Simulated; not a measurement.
Forms of Si4BW: one energy to predict

Computed with DFT PBE, scalar-relativistic, plane waves, PAW. All cells share a 420 eV cutoff and Γ-centred k meshes spaced at most about 0.3 Å⁻¹ (about 0.25 or finer for metals, 2π included). No spin polarisation.

Temperature and zero-point effects are left out. Rows are sorted by volume; energies count from the lowest form computed. Coordination counts Si or W atoms around B (for each partner element, those within 1.25 times its shortest distance or 1.15 times the sum of covalent radii, where it is the nearest in units of that sum or under 1.3; a plus sign parts groups by distance over the sum of covalent radii; the shortest distance is added where it exceeds 1.18 times the sum of covalent radii). The table shows 5 of 7 forms computed.

```tsv
row	form	source	atoms	coordination	V (Å³/atom)	gap on mesh (eV)	ΔE (meV/atom)
1	F-43m	invented	6	B 4 from 2.9 Å	13.1	0	668
2	P6/mmm	invented	6	B 2	13.3	0	?
3	P4/m	invented	6	B 4	14.4	0	0
4	I4/mmm	invented	6	B 2+4	14.6	0	626
5	P4/mmm	invented	6	B 4	15.8	0	244
```

The cell of row 2:

```
Si B W
1.0
     4.40449    0.00000    0.00000
    -2.20224    3.81440    0.00000
     0.00000    0.00000    4.74028
Si B W
4 1 1
Cartesian
  0.0000 2.5429 1.1880
  0.0000 2.5429 3.5523
  2.2022 1.2715 3.5523
  2.2022 1.2715 1.1880
  0.0000 0.0000 2.3701
  0.0000 0.0000 0.0000
```

Question: Estimate the missing energy, and say where the row ranks.

Answer: 0.31 eV/atom, which puts it above row 5 and below row 4. Counting Si or W atoms around B, row 2 has B 2 and the lowest form (row 3) has B 4. Row 2 holds Si–Si bonds in all directions (shortest 2.36 Å); the lowest form (row 3) holds Si–Si pairs (shortest 2.39 Å).

An observed structure of this formula, if there is one, may be missing.

These runs have no spin–orbit coupling, which can matter for W. Cells relaxed within their symmetry can be saddle points. Some candidate types were left out of the draw beforehand, so a known form may be missing.
